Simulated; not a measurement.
Density of states of a HfIr2Pt cell (elements on a hcp lattice, relaxed), per eV and atom, broadened by Gaussian smearing of width 0.1 eV and averaged over bins of 0.3 eV, from 8 eV under the Fermi level at most up to where the solved bands end.

The calculation used an electronic-structure code, DFT PBEsol, scalar-relativistic, plane waves, PAW.

Settings: cutoff 420 eV, Γ-centred mesh 7×7×4 on the computed 16-atom cell, Gaussian smearing of 0.10 eV; no spin polarisation.

```
Hf Ir Pt
1.0
     2.82668   -4.90360   -0.00532
     2.77338    4.87287   -0.01382
    -0.03078   -0.00793    9.05844
Hf Ir Pt
4 8 4
Direct
  0.33201 0.66631 0.11573
  0.33335 0.66651 0.63541
  0.84150 0.67677 0.60793
  0.66378 0.32116 0.88663
  0.83723 0.17660 0.62432
  0.83482 0.66577 0.12885
  0.66423 0.32481 0.37455
  0.15878 0.32754 0.38263
  0.16015 0.31583 0.86952
  0.67726 0.83008 0.87457
  0.16676 0.84076 0.37445
  0.15534 0.83022 0.87432
  0.33167 0.17340 0.12852
  0.33958 0.17348 0.62331
  0.84257 0.16858 0.12521
  0.66614 0.84033 0.37587
```

```csv
E − E_F (eV),total,Ir 5d,Pt 5d,Hf 5d,Ir 6s
-7.90,0.156,0.007,0.005,0.005,0.066
-7.60,0.143,0.011,0.008,0.007,0.056
-7.30,0.184,0.020,0.015,0.011,0.068
-7.00,0.405,0.088,0.071,0.039,0.102
-6.70,0.733,0.220,0.178,0.078,0.131
-6.40,0.838,0.277,0.253,0.085,0.112
-6.10,1.052,0.385,0.366,0.106,0.091
-5.80,1.195,0.476,0.443,0.121,0.063
-5.50,1.047,0.430,0.393,0.103,0.044
-5.20,1.139,0.470,0.452,0.108,0.038
-4.90,1.332,0.566,0.536,0.119,0.039
-4.60,1.197,0.534,0.476,0.097,0.030
-4.30,1.221,0.591,0.442,0.098,0.029
-4.00,1.148,0.584,0.387,0.093,0.029
-3.70,1.185,0.618,0.400,0.086,0.028
-3.40,1.284,0.682,0.411,0.096,0.034
-3.10,1.318,0.717,0.395,0.109,0.034
-2.80,1.370,0.782,0.366,0.122,0.036
-2.50,1.396,0.834,0.320,0.134,0.040
-2.20,1.360,0.850,0.270,0.139,0.033
-1.90,1.188,0.747,0.218,0.128,0.030
-1.60,1.155,0.716,0.208,0.135,0.028
-1.30,1.167,0.743,0.196,0.135,0.024
-1.00,1.029,0.624,0.159,0.147,0.024
-0.70,0.811,0.455,0.134,0.123,0.022
-0.40,0.613,0.349,0.110,0.078,0.016
-0.10,0.712,0.408,0.139,0.090,0.018
0.20,0.650,0.360,0.129,0.090,0.016
0.50,0.745,0.413,0.119,0.134,0.018
```

The columns after the total are the largest Löwdin projections on the valence shells of the potentials, so they needn't add up, and the weight of a shell that a potential lacks goes to other orbitals. The cell has no gap on the mesh.

Spin-orbit coupling is left out, which matters for the bands of heavy elements.

Cost: 2 runs of about 11 core-minutes in all (earlier runs that led there not counted), on Intel Xeon 6975P-C (Granite Rapids) (shared hosts).